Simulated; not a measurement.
# V started on a Ti site in rutile TiO2, 72 atoms, charge +1

All numbers come from an electronic-structure code (PAW, plane waves, no spin–orbit coupling) at the single k point (¼, ¼, ¼) without its symmetry partners. The atoms were relaxed with PBEsol in a fixed cell; other functionals are single points on those atoms unless said otherwise. The valence top and gap of the host come from its small cell on a dense mesh, with the band extrema sought between the mesh points, lined up by the mean potential, PBEsol gap 1.87 eV, HSE06 gap 3.40 eV. The charge correction uses an assumed dielectric constant of 100.

Cell: a = 9.183 Å, b = 9.183 Å, c = 8.817 Å, α = 90.00°, β = 90.00°, γ = 90.00°.

Nearest atoms after relaxation, from the placed atom (for vacancies from the middle of the vacant sites): O at 1.74 Å, O at 1.75 Å, O at 1.75 Å, O at 2.01 Å, O at 2.03 Å, O at 2.14 Å, Ti at 2.91 Å, Ti at 2.96 Å.

Chemical potentials μ are those of reference phases of the elements at zero temperature by the same functional (the usual solids, diamond for C, grey Sn, and the molecules H2, N2, O2, F2, Cl2, Br2 and S8).

| functional | E(defect) − E(host) − Σ nμ + q·E_VBM (eV) | monopole (eV) | alignment (eV) | formation energy at E_F = VBM (eV) | moment (μB) | wall time, shared host |
| --- | --- | --- | --- | --- | --- | --- |
| PBEsol | 0.88 | 0.02 | -0.03 | 0.87 | 0 (no spin) | 84 s on NVIDIA H100 (relaxation) |
| HSE06 | 0.30 | 0.02 | -0.02 | 0.30 | 0 (no spin) | 90 s on NVIDIA H100 |

HSE06 one-electron levels near the gap (the ten most localised at most), from the host's valence top, not corrected for the charge's images:

| level (eV) | spin | filling | atoms sharing it | element of the atom with most weight |
| --- | --- | --- | --- | --- |
| -0.20 | both | 2.00 | 50.1 | spread |
| 3.03 | both | 0.00 | 2.7 | V |
| 3.08 | both | 0.00 | 2.7 | V |
| 3.19 | both | 0.00 | 3.3 | V |
| 3.64 | both | 0.00 | 20.4 | Ti |
| 3.67 | both | 0.00 | 25.1 | spread |
| 3.69 | both | 0.00 | 19.5 | Ti |

All elements are taken at their own reference at once; growth conditions shift these energies, within the limits that competing phases set.

The runs had no spin; a d shell or close levels can favour a state with a moment.

One k point and a cell of this size can leave errors of several tenths of an eV in such numbers.
